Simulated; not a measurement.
# Phonons of Re-Zn stack of (111) layers, part 2 of 3

Question: is the lattice of Re-Zn stack of (111) layers stable, and if so, what are its coupling constant and resistivity?

DFT PBE, scalar-relativistic, plane waves, PAW; PAW set soft_1.

So far. Step 3 (Tight relaxation): Little changed from the start: no atom moved by 0.005 Å and no cell edge by 0.1 %.

### 4. Lattice stability: q 2×2×1, k 8×8×1

Before any scattering is computed, the phonons show whether the structure is a minimum.

Contents of input.yaml:

```yaml
crystal:
  lattice:
    - [2.6284267277, 0.0, 0.0]
    - [-1.3142133638, 2.2762843181, 0.0]
    - [0.0, 0.0, 28.3331198725]
  atoms:
    - { symbol: Re, position: [0.0, 0.0, 0.1929430343] }
    - { symbol: Zn, position: [0.3333333333, 0.6666666667, 0.2752920228] }
  periodic: [true, true, false]
kpoints:
  mp_grid: { grid: [8, 8, 1] }
hamiltonian:
  xc: pbe
  pseudopotentials: { kind: paw, paw: { folder: soft_1 } }
scf:
  occupations: { method: methfessel_paxton, width: 0.2 }
output:
  eigenvalues: true
phonons:
  method: dfpt
  qmesh: [2, 2, 1]
  temperatures: { t_max: 1000, t_step: 50 }
  qpath:
    path:
      - [0.0, 0.0, 0.0]
      - [0.5, 0.0, 0.0]
      - [0.33333333, 0.33333333, 0.0]
      - [0.0, 0.0, 0.0]
    npoints: 10
```

The run is started by

```sh
$ dft run input.yaml --threads 4 --pin off --max-ram 12288MiB --backend cpu --events-out ev --progress --plain --runs-dir out
```

Numbers of over 12 decimals in the logs are rounded to 6 here.

Output:

```text
[...]
Crystal: 2 atoms, lattice volume = 169.518 Å³
Basis set: ecut = 420 eV, 3425 PW (Γ), exchange–correlation on 36×36×384 points (8 copies of the dense FFT grid, shifted against one another)
Bands: 18, of which v1, the nominal top of the filled ones, is band 14 counted from 1 (13 counted from 0)
Symmetry: 6 space group operations
k-points: 10 of 64 (time reversal used)
[...]
SCF iter   1: F=—  HF=-14187.596727 eV  |F-HF|=—  |Δ(HF+E_count)|=         —  Δρ=3.30e-2  dr2=9.63e0  ethr=3.10e-3  ⟨swp⟩=14.8  Hψ=1866  notcnv=0
[...]
SCF iter  15: F=-14186.593373 eV  HF=-14186.593373 eV  |F-HF|=2.91e-11  |Δ(HF+E_count)|=  3.49e-10  S|Δr|=    0.00e0  Δρ=2.61e-8  dr2=1.94e-12  ethr=1.00e-12  ⟨swp⟩=15.4  Hψ=1672  notcnv=0
SCF 1 converged in 15 iterations: F = -14186.593373 eV  dr2 = 1.94e-12
[...]
phonons: the bands overlap, so this run is a metal and interpolates without the dipole-dipole term. If the crystal is really an insulator or semiconductor, its LO-TO splitting is missing
NSCF: frozen V_eff on 10 k-points
WARN: eigensolver did not converge (k=1): 1 band(s) unlocked after 2 eigensolves, warm-restarted (20 sweeps on the last) at ethr=1.14e-12 eV (storage-precision floor; scheduled 1.00e-12 eV) (lowest unlocked band 17, counted from 0; max residual 5.89e-6 eV among the unlocked bands, 5.89e-6 eV over every band; other slots of this pass that fall short are told together in one closing line; warning suppressed until the next SCF loop or pass starts)
WARN: eigensolver did not converge in 4 slots of this pass, the one above among them; of largest residual over every band (k=6): 1 band(s) unlocked (lowest unlocked band 17, counted from 0; max residual 5.47e-5 eV among the unlocked bands, 5.47e-5 eV over every band); of lowest unlocked band (k=1): band 17
[...]
DFPT response loops at q = (0, 0, 0) (fractional): preconditioner auto → none (partly filled bands, converged f_vac=0.759); β = 0.50; Broyden in place of MSR1
[...]
SCF converged after 15 iterations
Stability not checked: this state was not tested for a lower state beside it, because cold or Methfessel-Paxton smearing, or corrected tetrahedra, fill the levels in a way that the test cannot read (fill_not_monotonic; see scf.lower_state_search)
Free energy (F): -14186.593373 eV
[...]
Internal energy: -14186.582050 eV  (E = F + TS)
E sigma→0 (E₀):  -14186.590542 eV
Entropy (-TS):   -0.011322 eV (-5.661 meV/atom)
Fermi energy:    -5.185181 eV
[...]
--- Band table (eV; the first three rows and the last of 10) ---
  k-point 0: bands = [... 10 lower, -11.4741, -7.6320, -6.6212, -6.6212, -5.7177, -2.8107, -2.8107, -0.9856]
  k-point 1: bands = [... 10 lower, -11.0489, -7.2737, -7.1237, -6.1872, -5.9453, -3.0313, -2.7064, -0.4794]
  k-point 2: bands = [... 10 lower, -10.1306, -7.3738, -7.2368, -6.0835, -4.0651, -3.5235, -1.7933, 0.8358]
  k-point 9: bands = [... 10 lower, -8.4872, -6.9179, -6.3377, -5.8605, -2.7477, -2.1069, 0.4434, 2.4850]
--- Phonons (Γ-DFPT): 4 representative perturbations + reference (Σ response iterations 18) ---
  ASR residual: 3.237e-5 → 0.000e0 eV/Å²; symmetrization residual: 1.687e-5 eV/Å²
  ASR residual per site (eV/Å²): 2.51e-5 3.24e-5
  Γ frequencies (cm⁻¹): 0.00 0.00 0.00 61.92 61.92 132.35
--- Phonons (arbitrary-q DFPT): 2 irreducible q on the 2×2×1 mesh ---
  q = [0.0000, 0.0000, 0.0000] (star 1, of the zone-centre solve; hermiticity 1.08e-5, symmetrization 2.97e-11): -0.00 -0.00 0.00 61.92 61.92 132.35
  q = [0.0000, -0.5000, 0.0000] (star 3, 6 solved perturbations on 21 of 64 k-point pairs; hermiticity 5.11e-7, symmetrization 9.67e-10): -102.45 -57.99 110.88 125.01 211.49 217.64
  sum rule: each row above includes the acoustic sum rule's correction from the zone centre's row sums; it moved no ω² by more than (0.37 cm⁻¹)²
  mesh force constants: q→R imaginary residual 1.69e-17; ASR residual 3.237e-5 → 0.000e0 eV/Å²; symmetrization residual 7.105e-15 eV/Å²
  interpolated dispersion: 31 rows × 6 modes
  density of states and harmonic sums: on the 28×28×1 q-mesh, interpolated from the force constants of a 2×2×1 supercell (no non-analytic term)
  largest difference from the sums on the solved wave vectors: F 8.12e-2 eV, S 1.21e-4 and C_V 4.06e-5 eV/K
  zero-point energy: 0.036898 eV/cell   skipped modes (ω ≤ 0): 144, of them read as no rigid motion or as one in doubt: 141 (1.783e0 modes/cell left out, lowest -102.45 cm⁻¹)   left out of the sums: 2.98e-1 of the cell's modes: C_V's classical limit lies that fraction below 3 k_B per atom; for a crystal, a wire or a layer, F and S can be off by more, and a phonons.interpolated_qmesh denser along its periods is the remedy for the sampling
```

It took 18 s on 4 threads of Arm Neoverse V2, shared host; peak memory 0.67 GiB; 67 s of CPU time.

Reading the cycles: dr2 is the Hartree energy of the density residual (eV), the measure of convergence; HF is the Harris–Foulkes estimate of the energy, which meets the free energy F at convergence.

Numbers from this step:

```
share of imaginary modes in the plain interpolation between solved wavevectors : 0.2978
highest frequency, solved or plainly interpolated                              : 217.6 cm⁻¹
```

Solved on the 2×2×1 mesh alone; all other wavevectors are interpolated. Phonon branches along the path, in cm⁻¹:

```tsv
point	branch 1	branch 2	branch 3	branch 4	branch 5	branch 6
Γ	0	0	0	62	62	132
halfway	-70	-47	97	116	156	160
M	-102	-58	111	125	212	218
halfway	-63	-28	111	149	198	205
K	-67	100	142	151	180	188
halfway	-65	-35	111	117	163	169
Γ	0	0	0	62	62	132
```

The phonon branches as a text plot (rows in cm⁻¹):

```
    211 |               ************
    198 |             ****         *****   *******
    184 |           ****            **  ***  *******
    171 |           **                ***  **     ****
    158 |         **                **  ***  **     **
    144 |       **                **     **    ***    ***
    131 |*********          ******      *         **     ********
    118 |     **  **********       *****   **************
    104 |       **  **      *******     ***              ****
     91 |   ********                  **   **         ***
     78 | **  **                     *       **          *******
     64 |*****                                             ******
     51 |                           *
     38 | **                                   ***           ***
     24 |
     11 |
     -2 |*                                                      *
    -16 | **                                                 ***
    -29 |   **                     *              **************
    -42 |     ******                                       **
    -56 |       **  ***************                   *****
    -69 |         **              ********************
    -82 |           **          **
    -96 |             **********
         Γ                   M           K                      Γ
```

Lowest modes at the softest wavevector of the mesh. Modes at q = (0.500, 0.500, 0.000), with each element's share of the kinetic energy (negative means imaginary):

```tsv
mode	frequency (cm⁻¹)	Re %	Zn %
1	-102.5	100	0
2	-58.0	94	6
3	110.9	4	96
4	125.0	0	100
5	211.5	5	95
6	217.6	98	2
```

Displacements in mode 1 (-102.5 cm⁻¹), the largest set to 1, in the home cell:
```
Re1 0.58 1.00 0.00
Zn2 0.04 0.07 0.00
```

Displacements in mode 2 (-58.0 cm⁻¹), the largest set to 1, in the home cell:
```
Re1 -0.05  0.03  1.00
Zn2 -0.32  0.18  0.24
```

Among the solved wavevectors the lowest mode, translations apart, is -102 cm⁻¹, imaginary.

### 5. Lattice stability: q 3×3×1, k 9×9×1

An imaginary mode on so few k-points may come from the sampling, so the phonons are repeated with another q and k mesh.

Edit input.yaml of step 4 so:

```diff
@@ -10,3 +10,3 @@
 kpoints:
-  mp_grid: { grid: [8, 8, 1] }
+  mp_grid: { grid: [9, 9, 1] }
 hamiltonian:
@@ -20,3 +20,3 @@
   method: dfpt
-  qmesh: [2, 2, 1]
+  qmesh: [3, 3, 1]
   temperatures: { t_max: 1000, t_step: 50 }
```

Output:

```text
[...]
Crystal: 2 atoms, lattice volume = 169.518 Å³
Basis set: ecut = 420 eV, 3425 PW (Γ), exchange–correlation on 36×36×384 points (8 copies of the dense FFT grid, shifted against one another)
Bands: 18, of which v1, the nominal top of the filled ones, is band 14 counted from 1 (13 counted from 0)
Symmetry: 6 space group operations
k-points: 12 of 81 (time reversal used)
[...]
SCF iter   1: F=—  HF=-14187.709002 eV  |F-HF|=—  |Δ(HF+E_count)|=         —  Δρ=3.40e-2  dr2=1.05e1  ethr=3.10e-3  ⟨swp⟩=15.2  Hψ=2311  notcnv=0
[...]
SCF iter  18: F=-14186.590122 eV  HF=-14186.590122 eV  |F-HF|=4.40e-10  |Δ(HF+E_count)|=   1.45e-9  S|Δr|=    0.00e0  Δρ=4.87e-8  dr2=6.31e-12  ethr=1.00e-12  ⟨swp⟩=18.3  Hψ=2079  notcnv=0
SCF 1 converged in 18 iterations: F = -14186.590122 eV  dr2 = 6.31e-12
[...]
SCF converged after 18 iterations
[...]
Free energy (F): -14186.590122 eV
[...]
Internal energy: -14186.585667 eV  (E = F + TS)
E sigma→0 (E₀):  -14186.589008 eV
Entropy (-TS):   -0.004456 eV (-2.228 meV/atom)
Fermi energy:    -5.301377 eV
[...]
--- Band table (eV; the first three rows and the last of 12) ---
  k-point 0: bands = [... 10 lower, -11.4017, -7.6058, -6.4248, -6.4248, -5.6544, -2.7038, -2.7038, -1.0382]
  k-point 1: bands = [... 10 lower, -11.0425, -7.2792, -6.8773, -6.0137, -5.8901, -2.8801, -2.6706, -0.6234]
  k-point 2: bands = [... 10 lower, -10.0997, -7.3583, -6.9394, -6.3238, -4.3749, -3.2997, -2.0309, 0.4520]
  k-point 11: bands = [... 10 lower, -7.6677, -7.0357, -7.0310, -5.6391, -2.0554, -1.7096, -1.2818, 3.2073]
[...]
ASR residual: 4.956e-5 → 0.000e0 eV/Å²; symmetrization residual: 8.861e-6 eV/Å²
  ASR residual per site (eV/Å²): 4.96e-5 3.84e-5
  Γ frequencies (cm⁻¹): 0.00 0.00 0.00 68.54 68.54 158.01
--- Phonons (arbitrary-q DFPT): 3 irreducible q on the 3×3×1 mesh ---
[...]
q = [0.3333, 0.3333, 0.0000] (star 2, 4 solved perturbations in 128 linear systems a pass and spin channel, the states on 45 of 81 k-point pairs; hermiticity 6.01e-7, symmetrization 1.57e-7): 99.17 113.33 165.98 183.62 183.86 190.50
[...]
interpolated dispersion: 31 rows × 6 modes
[...]
```

Run time: 38 s. Hardware: 4 threads; peak memory 0.79 GiB; 2.4 min of CPU time.

Numbers from this step:

```
share of imaginary modes in the plain interpolation between solved wavevectors : 0.0159
highest frequency, solved or plainly interpolated                              : 230.1 cm⁻¹
```

Solved on the 3×3×1 mesh alone; all other wavevectors are interpolated. Phonon branches along the path, in cm⁻¹:

```tsv
point	branch 1	branch 2	branch 3	branch 4	branch 5	branch 6
Γ	0	0	0	68	68	158
halfway	36	53	102	119	164	173
M	72	78	115	124	215	230
halfway	88	112	121	147	206	217
K	99	113	166	184	184	190
halfway	48	79	115	121	173	181
Γ	0	0	0	68	68	158
```

The phonon branches as a text plot (rows in cm⁻¹):

```
    225 |                 *********
    215 |               ********** **
    204 |             ****        ******     *****
    194 |           ****             ***************
    184 |           **                   **       ****
    173 |         **                  ***  **       **
    163 |       ****                 *  ***           ***
    153 |*******                    * **   ****       ***********
    143 |       **                ** *       *****
    132 |                      ***  *             **
    122 |     **  *************    *           ***  **   **
    112 |       **  *************************************
    101 |         **              *   *******     **  *******
     91 |   ******              ** ***       **          **
     81 | ******          *********            ***  **     *****
     71 |*****          *******                            ******
     60 |           ****                          **  ***
     50 |       ******                              **   **
     40 | **  **  **                                         ***
     29 |   **                                        ***  **
     19 |       **                                           ***
      9 | **                                             **
     -1 |*                                                      *
    -12 | ******                                           *****
         Γ                   M           K                      Γ
```

Lowest modes at the softest wavevector of the mesh. The modes at q = (0.000, -0.333, 0.000) (shares of kinetic energy by element, %):

```tsv
mode	frequency (cm⁻¹)	Re %	Zn %
1	57.3	80	20
2	63.4	98	2
3	114.1	2	98
4	118.5	15	85
5	192.7	25	75
6	201.3	80	20
```

Displacements in mode 1 (57.3 cm⁻¹), the largest set to 1, in the home cell (x, y, z of the real part, then of the imaginary part):
```
Re1  0.00 -0.04  0.98  0.00 -0.07 -0.21
Zn2  0.00  0.32 -0.23  0.00  0.12 -0.73
```

Displacements in mode 6 (201.3 cm⁻¹), the largest set to 1, in the home cell (x, y, z of the real part, then of the imaginary part):
```
Re1  0.00  0.96  0.11  0.00 -0.29  0.04
Zn2  0.00 -0.54 -0.37  0.00 -0.55  0.07
```

The modes has structure finer than the step of the table below, so its rows give means over 5 cm⁻¹, whole bins alone (the curve runs from -27 to 246 cm⁻¹). Peaks (cm⁻¹: height): Re 71.0: 0.0355, 77.9: 0.0398, 88.2: 0.0282, 105.4: 0.0175, 115.7: 0.0184, 205.1: 0.0252, 220.6: 0.0152; Zn 115.7: 0.112, 157.0: 0.0248, 196.5: 0.0275.

Phonopy on the run's constants, 21x21x1 mesh, Gaussian sigma 2.0 cm⁻¹. Modes against wavenumber; means over each step; values in 1/cm⁻¹/cell:

```tsv
wavenumber (cm⁻¹)	Re	Zn
-20	0.00275	9.2e-4
-15	0.00749	0.00248
-10	0.00246	8.0e-4
-5	0.00163	5.2e-4
0	9.8e-4	3.4e-4
5	0.00245	7.7e-4
10	0.00270	8.5e-4
15	0.00252	7.7e-4
20	0.00507	0.00144
25	0.00717	0.00196
30	0.00571	0.00144
35	0.0114	0.00289
40	0.00894	0.00181
45	0.0112	0.00198
50	0.0143	0.00258
55	0.0146	0.00246
60	0.0197	0.00353
65	0.0215	0.00327
70	0.0303	0.00683
75	0.0322	0.00914
80	0.0325	0.0117
85	0.0223	0.00956
90	0.0257	0.0119
95	0.0162	0.00995
100	0.0105	0.0113
105	0.0147	0.0165
110	0.00956	0.0331
115	0.0170	0.0993
120	0.0123	0.0555
125	0.0111	0.0278
130	0.00709	0.0174
135	0.00613	0.0134
140	0.00625	0.0122
145	0.00874	0.00991
150	0.00663	0.0101
155	0.00739	0.0185
160	0.0127	0.0196
165	0.00548	0.0105
170	0.00699	0.00983
175	0.00675	0.00816
180	0.00668	0.00763
185	0.00882	0.0102
190	0.0104	0.0133
195	0.0167	0.0241
200	0.0189	0.0252
205	0.0228	0.0232
210	0.0178	0.0191
215	0.0148	0.00988
220	0.0135	0.00227
225	0.0118	0.00145
230	0.00620	7.1e-4
235	3.6e-4	3.8e-5
240	6.0e-7	0
```

No LO-TO term; unit eigenvectors of the mass-weighted matrix. Modes at Γ, with each element's share of the kinetic energy:

```tsv
mode	frequency (cm⁻¹)	symmetry	Re %	Zn %
1	0.0	unnamed	74	26
2	0.0	unnamed	74	26
3	0.0	unnamed	74	26
4	68.5	E	26	74
5	68.5	E	26	74
6	158.0	A1	26	74
```

Displacements in mode 4 (68.5 cm⁻¹), the largest set to 1:
```
Re1 -0.35 -0.21  0.00
Zn2  1.00  0.59  0.00
```

Displacements in mode 6 (158.0 cm⁻¹), the largest set to 1:
```
Re1  0.00  0.00 -0.35
Zn2  0.00  0.00  1.00
```

Among the solved wavevectors the lowest mode, translations apart, is 57.3 cm⁻¹, so these are real on this k mesh. This mesh lacks the wavevector at which the coarser one was unstable.

[end of part 2 of 3]

[Logs are printed without paths, hosts, clocks, repeated set-up lines and the standing remarks that a program may print on its own settings, such as how far it seeks lower states.]

[Hosts, paths, dates, database ids (printed as entryN), source tags and the programs' standing remarks are cut or masked in the printed files.]
